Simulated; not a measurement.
**InP₃ at a changed volume: Electric field gradients**

The cell is a structure deposited in the COD, relaxed with PBE at fixed cell and then changed (volume scaled by 0.96, ions relaxed).

Space group R-3m:H (No. 166); a = 7.3483, c = 9.7514 Å, γ = 120.00°.

| site | Wyckoff | site symmetry | x | y | z |
| --- | --- | --- | --- | --- | --- |
| In | 6c | 3m | 0.0000 | 0.0000 | 0.2739 |
| P | 18h | .m | 0.1837 | 0.8163 | 0.6095 |

One atom of each set is listed; the run and its k-mesh use a cell of 8 atoms with edges of 5.34, 5.34, 5.34 Å.

Computed with an electronic-structure code: DFT, PBE, plane waves and PAW, scalar-relativistic, 420 eV cutoff, Γ-centred 9×9×9 k-points, Fermi–Dirac smearing 0.05 eV.

Conventions: |V_zz| ≥ |V_yy| ≥ |V_xx|, η = (V_xx − V_yy)/V_zz, C_Q = eQV_zz/h. ν_Q = 3|C_Q|/[2I(2I − 1)].

In-113: I = 9/2, Q = 761.0 mb. Nuclear quadrupole moments: year-2017 set (Pyykkö).

```csv
site,atoms,first shell,C_Q (MHz),η,ν_Q (MHz)
In,2,6 P at 2.60–2.85 Å,110,0.00,4.56
```

An axis of threefold or higher order runs through In, so V_zz lies along it and η is zero.

P has no stable isotope with a ground-state quadrupole moment in the table, so these sites are left out.

The run finds no gap above 0.1 eV (a metal, or nearly one), so the gradients can move by 10 % or more with the k-mesh. Without spin–orbit coupling (the program notes it for In) the gradients can shift by some per cent, and by up to a factor of two, as the program warns. At this changed cell the PBE pressure is 6 GPa.

The run behind this (8 atoms in its input) took 56 s on one thread of Intel Xeon Platinum 8488C (Sapphire Rapids), with a peak memory of 0.74 GiB. The command was `dft run input.yaml --threads 1 --pin off --max-ram 3072MiB --backend cpu --events-out ev --progress --plain --runs-dir out`. The host was shared, so the time is rough. The program was a development build.
